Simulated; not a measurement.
Calculated Zn-67 NMR of the central transition for Zn2PHO5

Cell: a Materials Project structure (computed, not necessarily an observed phase), ions relaxed with PBE at fixed cell.

Space group Pnnm (No. 58); a = 8.2136, b = 8.3960, c = 6.0625 Å.

| site | Wyckoff | site symmetry | x | y | z |
| --- | --- | --- | --- | --- | --- |
| Zn1 | 4f | ..2 | 0.0000 | 0.5000 | 0.7528 |
| Zn5 | 4g | ..m | 0.1355 | 0.8627 | 0.0000 |
| H | 4g | ..m | 0.2230 | 0.5780 | 0.0000 |
| P | 4g | ..m | 0.2497 | 0.7387 | 0.5000 |
| O17 | 4g | ..m | 0.1139 | 0.6236 | 0.0000 |
| O21 | 8h | 1 | 0.7338 | 0.1534 | 0.7079 |
| O25 | 4g | ..m | 0.1134 | 0.1086 | 0.0000 |
| O29 | 4g | ..m | 0.4165 | 0.1462 | 0.0000 |

One atom of each set is listed.

All values are calculated (DFT, r2SCAN, plane waves and PAW, scalar-relativistic, 500 eV cutoff, Γ-centred 3×3×4 k-points, Fermi–Dirac smearing 0.02 eV), not measured.

Zn-67 has I = 5/2 and Q = 122.0 mb (Pyykkö 2018); at 16.4 T its Larmor frequency is ν₀ = 43.8 MHz. Only the quadrupole interaction is simulated: positions count from each site's isotropic chemical shift, and shift anisotropy, dipolar and J coupling are left out.

**Question.** What does the Zn-67 spectrum (static powder) show for each site?

**Answer.** 

```tsv
site	first shell	C_Q (MHz)	η	P_Q (MHz)	δ_QIS (ppm)	breadth (kHz)
Zn1	6 O at 2.05–2.32 Å	22.7	0.02	22.7	-1617	373
Zn5	5 O at 2.02–2.08 Å	-14.0	0.12	14.1	-620	156
```

δ_QIS = −(ν_Q²/30ν₀²)[I(I+1) − 3/4](1 + η²/3) × 10⁶ ppm with ν_Q = 3|C_Q|/[2I(2I−1)]; it falls as 1/B₀² in ppm, and the breadth as 1/B₀ in kHz.

At this cell the r2SCAN pressure is -6 GPa, so with r2SCAN the cell would shrink if it were relaxed. The entry's cell may itself be off. The largest force is 0.4 eV/Å, so the atoms aren't at the calculated equilibrium and relaxing them would move these values. With these PAW files V_zz is typically within 2 to 3 % of all-electron values, but misses above 10 % occur on Zn.

The run behind this (36 atoms in its input) took 1.7 min (wall time) on one thread of Intel Xeon 6975P-C (Granite Rapids), with a peak memory of 1.8 GiB. The command was `dft run input.yaml --threads 1 --pin off --max-ram 3072MiB --backend cpu --events-out ev --progress --plain --runs-dir out`. The host was shared, and the program was a development build.
